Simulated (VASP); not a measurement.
# Ga₈As₇: saddle point by the improved dimer method

Ga₈As₇, defect, 15 atoms in the cell. PBE, improved dimer method; PAW potentials As, Ga_d (PBE set).

Path: a As atom hops into a neighbouring As vacancy; Atoms free in the vibrations (from 0): 0, 9, 10, 12, 14.

## Input

INCAR.step1:
```
SYSTEM = Ga8As7
ALGO = Normal
EDIFF = 1E-7
EDIFFG = -0.005
ENCUT = 300
IBRION = 2
ISIF = 2
ISMEAR = 0
ISYM = 0
KPAR = 4
LASPH = .True.
LCHARG = .False.
LREAL = .False.
LWAVE = .False.
NELM = 100
NSW = 100
POTIM = 0.5
PREC = Accurate
SIGMA = 0.05
```

INCAR.step2, as INCAR.step1 but for:
```
- EDIFF = 1E-7
- EDIFFG = -0.005
+ EDIFF = 1E-6
+ EDIFFG = -0.02
```

INCAR.step3, as INCAR.step2 but for:
```
- IBRION = 2
- ISIF = 2
- NSW = 100
- POTIM = 0.5
+ IBRION = 44
+ NSW = 300
```

INCAR.step4, as INCAR.step3 but for:
```
- EDIFF = 1E-6
- EDIFFG = -0.02
- IBRION = 44
- NSW = 300
+ EDIFF = 1E-7
+ IBRION = 5
+ NFREE = 2
+ NSW = 1
+ POTIM = 0.015
```

KPOINTS:
```
k-points
0
Gamma
  2 2 2
```

POSCAR.step1:
```
Ga8As7
1.0
    0.0000000000      5.6537000000      5.6537000000
    5.6537000000      0.0000000000      5.6537000000
    5.6537000000      5.6537000000      0.0000000000
As Ga
7 8
Direct
    0.3750000000      0.3750000000      0.8750000000
    0.3750000000      0.8750000000      0.3750000000
    0.3750000000      0.8750000000      0.8750000000
    0.8750000000      0.3750000000      0.3750000000
    0.8750000000      0.3750000000      0.8750000000
    0.8750000000      0.8750000000      0.3750000000
    0.8750000000      0.8750000000      0.8750000000
    0.0000000000      0.0000000000      0.0000000000
    0.0000000000      0.0000000000      0.5000000000
    0.0000000000      0.5000000000      0.0000000000
    0.0000000000      0.5000000000      0.5000000000
    0.5000000000      0.0000000000      0.0000000000
    0.5000000000      0.0000000000      0.5000000000
    0.5000000000      0.5000000000      0.0000000000
    0.5000000000      0.5000000000      0.5000000000
```

POSCAR.step2:
```
Ga8As7
1.0
    0.0000000000      5.6537000000      5.6537000000
    5.6537000000      0.0000000000      5.6537000000
    5.6537000000      5.6537000000      0.0000000000
As Ga
7 8
Direct
    0.3750000000      0.3750000000      1.3750000000
    0.3750000000      0.8750000000      0.3750000000
    0.3750000000      0.8750000000      0.8750000000
    0.8750000000      0.3750000000      0.3750000000
    0.8750000000      0.3750000000      0.8750000000
    0.8750000000      0.8750000000      0.3750000000
    0.8750000000      0.8750000000      0.8750000000
    0.0000000000      0.0000000000      0.0000000000
    0.0000000000      0.0000000000      0.5000000000
    0.0000000000      0.5000000000      0.0000000000
    0.0000000000      0.5000000000      0.5000000000
    0.5000000000      0.0000000000      0.0000000000
    0.5000000000      0.0000000000      0.5000000000
    0.5000000000      0.5000000000      0.0000000000
    0.5000000000      0.5000000000      0.5000000000
```

POSCAR.step3:
```
Ga8As7                                  
1.0
    0.0000000000      5.6537000000      5.6537000000
    5.6537000000      0.0000000000      5.6537000000
    5.6537000000      5.6537000000      0.0000000000
As Ga
7 8
Direct
    0.3375868843      0.3560348685      0.6682268586
    0.3688603001      0.8895180772      0.3860287519
    0.3808870098      0.8534736166      0.8951722893
    0.8839918992      0.3738657030      0.3943707966
    0.8556031163      0.3780706237      0.8978197144
    0.8757009256      0.8718697544      0.3936667498
    0.8726910078      0.8760831685      0.8929463586
   -0.0045042758     -0.0009442511      0.0235943684
    0.0072781194      0.0039252840      0.5111053043
    0.0129693801      0.4958712822      0.0189860836
    0.0138234880      0.4947866273      0.5025372732
    0.4944713252      0.0132089779      0.0216564772
    0.4993943894      0.0027165285      0.5046794954
    0.4873505149      0.4804998184      0.0341754984
    0.5389354847      0.5411700662      0.4710192340

   -0.6644752895     -0.6644767251     -0.0000990456
    0.0367787317      0.0366805873     -0.0000036852
    0.0582498399      0.0581428900     -0.0000009308
    0.0366805501      0.0367797377      0.0000001140
    0.0581464431      0.0582469230      0.0000023577
    0.0474632006      0.0474604487      0.0107833218
    0.0474602997      0.0474630926     -0.0106837322
    0.0320375346      0.0320339157     -0.0002779838
    0.0628924046      0.0628910366     -0.0002702568
    0.0118070411      0.0831226931      0.0513580245
    0.0840107541      0.0109097772     -0.0517007993
    0.0831144753      0.0118150191      0.0513505095
    0.0109106759      0.0840091234     -0.0517046798
   -0.0401639116     -0.0401663053      0.0006293696
    0.1350872504      0.1350877861      0.0006174164
```

POSCAR.step4:
```
Ga8As7
1.0
    0.0000000000      5.6537000000      5.6537000000
    5.6537000000      0.0000000000      5.6537000000
    5.6537000000      5.6537000000      0.0000000000
As Ga
7 8
Selective dynamics
Direct
    0.3378110419      0.3382148522      0.6755244832  T T T
    0.3883301734      0.9231233777      0.3607584720  F F F
    0.3628489920      0.8291838742      0.9207948174  F F F
    0.9225836530      0.3889194292      0.3605191441  F F F
    0.8290604126      0.3630199930      0.9204326602  F F F
    0.8766107062      0.8769812477      0.4019589515  F F F
    0.8761960526      0.8764973385      0.8771122279  F F F
    0.9909856394      0.9911069289      0.0248331602  F F F
    0.0122681812      0.0128973169      0.5038685702  F F F
    0.0196175116      0.4956093911      0.9768389416  T T T
    0.0181314578      0.4965930524      0.5406593140  T T T
    0.4953002439      0.0200513510      0.9770027764  F F F
    0.4962101555      0.0182256784      0.5410480568  T T T
    0.4470843666      0.4471660290      0.0720555373  F F F
    0.5520009811      0.5525602854      0.4625781407  T T T
```

POSCAR.step5:
```
Ga8As7
1.0
    0.0000000000      5.6537000000      5.6537000000
    5.6537000000      0.0000000000      5.6537000000
    5.6537000000      5.6537000000      0.0000000000
As Ga
7 8
Selective dynamics
Direct
    0.3787858790      0.3787857775      0.8712140483  T T T
    0.3787856810      0.8712145207      0.3787851384  F F F
    0.3787872196      0.8712118326      0.8712125482  F F F
    0.8712144629      0.3787856654      0.3787852500  F F F
    0.8712119742      0.3787867886      0.8712127522  F F F
    0.8712124329      0.8712127875      0.3787865925  F F F
    0.8750002145      0.8749998227      0.8749998023  F F F
    0.0027571800      0.0027566912      0.0027563814  F F F
    0.0027564450      0.0027563049      0.4917311969  F F F
    0.0027565546      0.4917312153      0.0027559741  T T T
    0.0464841715      0.4845053189      0.4845052315  T T T
    0.4917312674      0.0027565255      0.0027560160  F F F
    0.4845047659      0.0464852809      0.4845048319  T T T
    0.4845041861      0.4845039894      0.0464871808  F F F
    0.4845075655      0.4845074789      0.4845070554  T T T
```

Commands (each step's output is kept before the next begins):
```
cat potpaw_PBE.64/As/POTCAR potpaw_PBE.64/Ga_d/POTCAR > POTCAR
cp INCAR.step1 INCAR
cp POSCAR.step1 POSCAR
mpirun -np 4 vasp_std > vasp.out
cp INCAR.step2 INCAR
cp POSCAR.step2 POSCAR
mpirun -np 4 vasp_std > vasp.out
# the block under the positions in POSCAR is the starting axis: the straight line between the two relaxed ends
cp INCAR.step3 INCAR
cp POSCAR.step3 POSCAR
mpirun -np 4 vasp_std > vasp.out
# POSCAR: the saddle point
cp INCAR.step4 INCAR
cp POSCAR.step4 POSCAR
mpirun -np 4 vasp_std > vasp.out
# POSCAR: the relaxed minimum
cp POSCAR.step5 POSCAR
mpirun -np 4 vasp_std > vasp.out
```

## Result

- Barrier (eV): 1.050
- Barrier with zero-point energies (eV): 1.041
- Imaginary frequency (cm⁻¹): 67
- Imaginary modes at the saddle: 1
- Attempt frequency (THz): 4.6
- Force evaluations of the dimer: 81
- Largest force left (eV/Å): 0.0082

Vibrations (cm⁻¹; a negative value is imaginary):

| Mode | Minimum | Saddle |
|---|---|---|
| 1 | 238 | 255 |
| 2 | 202 | 198 |
| 3 | 193 | 187 |
| 4 | 181 | 179 |
| 5 | 169 | 176 |
| 6 | 156 | 169 |
| 7 | 156 | 159 |
| 8 | 149 | 149 |
| 9 | 148 | 138 |
| 10 | 144 | 126 |
| 11 | 132 | 101 |
| 12 | 121 | 96 |
| 13 | 102 | 92 |
| 14 | 72 | 48 |
| 15 | 54 | -67 |

Harmonic rate, classical:

| Temperature (K) | Jumps per second |
|---|---|
| 300 | 1.1e-05 |
| 600 | 7.1e+03 |
| 900 | 6.1e+06 |

The cell is AsGa (16 atoms) with one As atom missing.

Limits: the cell holds 15 atoms, so the vacancy or interstitial meets its own images and the barrier isn't that of a lone defect; the attempt frequency counts five atoms alone, the hopping one and four around it, while all others are held.

VASP 6.6.1 took 2652 s on 4 cores (Intel Xeon 6975P-C (Granite Rapids)), a shared host.
